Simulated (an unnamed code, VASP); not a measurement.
**GaP in VASP and in the unnamed code**

Contents of INCAR:

```
  PREC = Accurate
  ENCUT = 520
  EDIFF = 1E-6
  ISMEAR = 0
  SIGMA = 0.05
  LREAL = False
  LASPH = True
  NELM = 100
  ALGO = Normal
  ISIF = 2
  LWAVE = False
  LCHARG = True
  LDIPOL = True
  IDIPOL = 3
  DIPOL = 0.5 0.5 0.374
  GGA = PE
  IVDW = 12
  LELF = True
  LVHAR = True
  LVACPOTAV = True
  NBANDS = 26
```

File KPOINTS:

```
regular mesh
0
Gamma
  9 9 1
```

Contents of POSCAR:

```
GaP
1.0
    3.8810979877      0.0000000000      0.0000000000
   -1.9405489939      3.3611294519      0.0000000000
    0.0000000000      0.0000000000     18.2908083458
Ga P
2 2
Direct
    0.3333333333      0.6666666667      0.2676428554
    0.6666666667      0.3333333333      0.5013889038
    0.6666666667      0.3333333333      0.2460252119
    0.3333333333      0.6666666667      0.4797712604
```

Input for the unnamed code:

```yaml
crystal:
  lattice:
    - [3.8810979877, 0.0, 0.0]
    - [-1.9405489939, 3.3611294519, 0.0]
    - [0.0, 0.0, 18.2908083458]
  atoms:
    - { symbol: Ga, position: [0.3333333333, 0.6666666667, 0.2676428554] }
    - { symbol: P, position: [0.6666666667, 0.3333333333, 0.2460252119] }
    - { symbol: Ga, position: [0.6666666667, 0.3333333333, 0.5013889038] }
    - { symbol: P, position: [0.3333333333, 0.6666666667, 0.4797712604] }
basis:
  ecutwfc: 420
kpoints:
  mp_grid: { grid: [9, 9, 1] }
hamiltonian:
  xc: pbe
  dispersion: d3bj
scf:
  occupations: { method: gaussian, width: 0.05 }
output:
  forces: true
  eigenvalues: true
efield:
  axis: 3
  dipole_correction: true
  ramp_width: 0.04
```

Alike in both runs: task single point; functional PBE; dispersion D3(BJ); k mesh 9 × 9 × 1; occupations gaussian, width 0.05 eV; no spin polarisation.

```csv
,VASP,unnamed code
version,VASP 6.6.1,unnamed code
potentials or method,"VASP PAW PBE potentials, release 64 (Ga_d, P)","scalar-relativistic, plane waves, PAW"
plane-wave cutoff (eV),520,420
valence electrons in the cell,36,36
```

```tsv
	VASP	unnamed code	unnamed code less VASP
gap on the k mesh at the Fermi level (eV)	0.85	0.84	-0.016
least direct gap on the mesh (eV)	1.22	1.21	-0.005
rms of the force components (eV/Å)	0.050	0.049	-0.0008
```

Cost of the runs:

|  | VASP | unnamed code |
| --- | --- | --- |
| wall time | not given | 6.7 s |
| run on | 1 core | 1 thread |
| processor | Intel Xeon 6975P-C (Granite Rapids) | Arm Neoverse V2 |
| launch command | `mpirun -np 1 vasp_std > vasp.out` | `dft run input.yaml --threads 1 --pin off --max-ram 3072MiB --backend cpu --events-out ev --progress --plain --runs-dir out` |

Each run was timed once on a host shared with other jobs, which can slow it. A time includes anything else that the run computed. The unnamed code was a development build. These times show the scale of the cost.
